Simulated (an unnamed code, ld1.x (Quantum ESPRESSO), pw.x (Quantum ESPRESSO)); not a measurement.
**From atom to crystal: PAW potential for W**

ld1.x (Quantum ESPRESSO) 7.5 input, shortened:

```
&input
   title='W', zed=74., rel=1, dft='PBESOL', iswitch=3,
   config='[Xe] 4f14 5d4 6s2 6p0'
 /
 &inputp
   pseudotype=3, lpaw=.true., tm=.true., lloc=-2, rcloc=2.05,
   nlcc=.true., new_core_ps=.true., rcore=2.00,
   which_augfun='BESSEL', rmatch_augfun=1.05
 /
6
5S  1  0   2.00   0.00  1.35  1.75  0.0
6S  2  0   2.00   0.00  1.35  1.75  0.0
5P  2  1   6.00   0.00  1.65  1.75  0.0
6P  3  1   0.00   0.00  1.65  1.75  0.0
5D  3  2   4.00   0.00  2.05  2.55  0.0
5D  3  2   0.00   2.35  2.05  2.55  0.0
 &test
   configts(1)='5s2 5p6 5d4 6s2 6p0'
 /
```

Atomic tests: cutoffs needed: 30 Ry and 45 Ry (the cutoffs (Ry, on a coarse ladder) from which the occupation-weighted sum of valence levels, in a spherical-Bessel basis at the reference potential, stays within 10 and 1 mRy of its value at 400 Ry); ghost test: no extra level below or beside the all-electron valence levels (s, p, d, f tested) (spherical-Bessel basis up to 400 Ry, 20 bohr box); configuration tests: test run stopped at test 5 of 7 (negative rho).

Crystal test: bcc W in pw.x 7.5, no spin, 15³ k-points, Fermi–Dirac smearing 0.01 Ry, cutoffs 55/440 Ry. The lattice is a test structure that the element need not adopt, and mesh and smearing are coarse.

pw.x input:

```
&control
  calculation='scf', prefix='x', pseudo_dir='./', outdir='./tmp', tstress=.true., disk_io='low'
/
&system
  ibrav=0, nat=1, ntyp=1, ecutwfc=55, ecutrho=440, nbnd=15,
  occupations='smearing', smearing='fd', degauss=0.01
/
&electrons
  conv_thr=1e-09, mixing_beta=0.4, electron_maxstep=70
/
ATOMIC_SPECIES
W 1.0 W.UPF
CELL_PARAMETERS angstrom
  -1.57698163 1.57698163 1.57698163
  1.57698163 -1.57698163 1.57698163
  1.57698163 1.57698163 -1.57698163
ATOMIC_POSITIONS crystal
W 0.0000 0.0000 0.0000
K_POINTS automatic
15 15 15 0 0 0
```

```bash
pw.x < W.scf.in > W.scf.out
```

How does the run end?

Failed: no self-consistency to 1e-9 Ry within 70 iterations. Atomic configuration tests: test run stopped at test 5 of 7 (negative rho). The log shows:

```
     kinetic-energy cutoff     =      55.0000  Ry
     charge density cutoff     =     440.0000  Ry
     scf convergence threshold =      1.0E-09
     Exchange-correlation= SLA  PW   PSX  PSC
     number of k points=   120  Fermi-Dirac smearing, width (Ry)=  0.0100
     iteration #  1     ecut=    55.00 Ry     beta= 0.40
     negative rho (up, down):  5.473E-04 0.000E+00
     total energy              =    -750.80330065 Ry
     estimated scf accuracy    <       0.17262897 Ry
     iteration #  2     ecut=    55.00 Ry     beta= 0.40
     negative rho (up, down):  6.013E-03 0.000E+00
     total energy              =    -750.80806872 Ry
     estimated scf accuracy    <       0.03014304 Ry
     iteration #  3     ecut=    55.00 Ry     beta= 0.40
     negative rho (up, down):  1.135E-02 0.000E+00
     total energy              =    -750.81109590 Ry
     estimated scf accuracy    <       0.00199075 Ry
     iteration #  4     ecut=    55.00 Ry     beta= 0.40
     negative rho (up, down):  8.931E-03 0.000E+00
     total energy              =    -750.81200676 Ry
     estimated scf accuracy    <       0.00477865 Ry
     [... 62 iterations left out ...]
     iteration # 67     ecut=    55.00 Ry     beta= 0.40
     negative rho (up, down):  6.477E-02 0.000E+00
     total energy              =    -750.80451802 Ry
     estimated scf accuracy    <       0.00042446 Ry
     iteration # 68     ecut=    55.00 Ry     beta= 0.40
     negative rho (up, down):  5.244E-02 0.000E+00
     total energy              =    -750.80855117 Ry
     estimated scf accuracy    <       0.00017740 Ry
     iteration # 69     ecut=    55.00 Ry     beta= 0.40
     negative rho (up, down):  5.702E-02 0.000E+00
     total energy              =    -750.80758995 Ry
     estimated scf accuracy    <       0.00528354 Ry
     iteration # 70     ecut=    55.00 Ry     beta= 0.40
     negative rho (up, down):  5.472E-02 0.000E+00
     total energy              =    -750.80880658 Ry
     estimated scf accuracy    <       0.00287056 Ry
     convergence NOT achieved after  70 iterations: stopping
```
